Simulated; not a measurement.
**GdBPd3: relaxation**

The input file (plane waves):

```yaml
crystal:
  lattice:
    - [4.15840706, 0.0, 0.0]
    - [0.0, 4.15840706, 0.0]
    - [0.0, 0.0, 4.15840706]
  atoms:
    - { symbol: Pd, position: [0.0, 0.5, 0.5] }
    - { symbol: Pd, position: [0.5, 0.0, 0.5] }
    - { symbol: Pd, position: [0.5, 0.5, 0.0] }
    - { symbol: Gd, position: [0.0, 0.0, 0.0] }
    - { symbol: B, position: [0.5, 0.5, 0.5] }
kpoints:
  mp_grid: { grid: [6, 6, 6], shift: [0, 0, 0] }
magnetization:
  spin_polarized: true
scf:
  occupations: { method: methfessel_paxton, width: 0.0406 }
  lower_state_search: "off"
hamiltonian:
  pseudopotentials: { kind: paw }
  xc: pbe
basis:
  ecutwfc: 420
  fft_grid_basis: typed
relax:
  max_steps: 60
  cell: { p_target: 0.0 }
output:
  forces: true
  stress: true
  eigenvalues: true
  bader: true
  populations: true
  elf: true
  write_potential: true
  volumetric_format: npy
  dos:
    e_range: [-12, 8]
    de: 0.05
    projected: { site_lists: { B: [B], Gd: [Gd], Pd: [Pd] } }
checkpoint:
  read: saved_state
```

The command:

```bash
dft run input.yaml --threads 2 --pin off --max-ram 4096MiB --backend cpu --events-out ev --progress --plain --runs-dir out
```

Origin of the cell: a known structure type with other elements, at an estimated volume, so it need not be a known compound.

The saved state is a converged single point of the same cell, with its larger moments on Gd4 up.

Steps («new basis» is an SCF on plane waves selected anew at the same cell):

| step | ΔF (meV/atom) | max force component (eV/Å) | P (GPa) | volume (Å³) | SCF iterations | step was |
| --- | --- | --- | --- | --- | --- | --- |
| 1 | 0.0 | 0.000 | 23.40 | 71.91 | 9 | accepted |
| 2 | -121.4 | 0.000 | -2.36 | 82.95 | 11 | accepted |
| 3 | -123.6 | 0.000 | -0.49 | 81.80 | 7 | accepted |
| 4 | -123.7 | 0.000 | -0.01 | 81.52 | 6 | accepted |
| 5 | -125.1 | 0.000 | 0.06 | 81.52 | 9 | new basis |
| 6 | -125.1 | 0.000 | 0.00 | 81.55 | 6 | accepted |
| 7 | -125.1 | 0.000 | 0.00 | 81.55 | 5 | new basis |

The starting structure.

Space group Pm-3m (No. 221); the run's cell has a = 4.158 Å, b = 4.158 Å, c = 4.158 Å, α = 90.00°, β = 90.00°, γ = 90.00°. Shortest distances: B–Pd 2.08 Å, Pd–Pd 2.94 Å, Gd–Pd 2.94 Å.

After:

Space group Pm-3m (No. 221); the run's cell has a = 4.337 Å, b = 4.337 Å, c = 4.337 Å, α = 90.00°, β = 90.00°, γ = 90.00°. Shortest distances: B–Pd 2.17 Å, Pd–Pd 3.07 Å, Gd–Pd 3.07 Å.

```yaml
crystal:
  lattice:
    - [4.33661, 0.00000, 0.00000]
    - [0.00000, 4.33661, 0.00000]
    - [0.00000, 0.00000, 4.33661]
  atoms:
    - { symbol: Pd, position: [0.00000, 0.50000, 0.50000] }
    - { symbol: Pd, position: [0.50000, 0.00000, 0.50000] }
    - { symbol: Pd, position: [0.50000, 0.50000, 0.00000] }
    - { symbol: Gd, position: [0.00000, 0.00000, 0.00000] }
    - { symbol: B, position: [0.50000, 0.50000, 0.50000] }
```

```
Free energy lowered by                                  : 125.1 meV/atom
Volume change                                           : 13.41 %
Final pressure                                          : 0.00 GPa
Relaxation steps listed                                 : 7
Site moments at the end (small spheres, which read low) : Gd4 +6.9 μB
Total moment                                            : 7.23 μB
```

Caveats: f shells without a U or exact exchange are poorly placed; no spin-orbit coupling, though heavy elements are present; the magnetic state was chosen at the start cell and may not be the lowest after relaxing; the relaxation held the start's symmetry, so the end may be a saddle point.

Time: 46 s of wall time on 2 CPU thread(s) of a shared host, from a saved density.
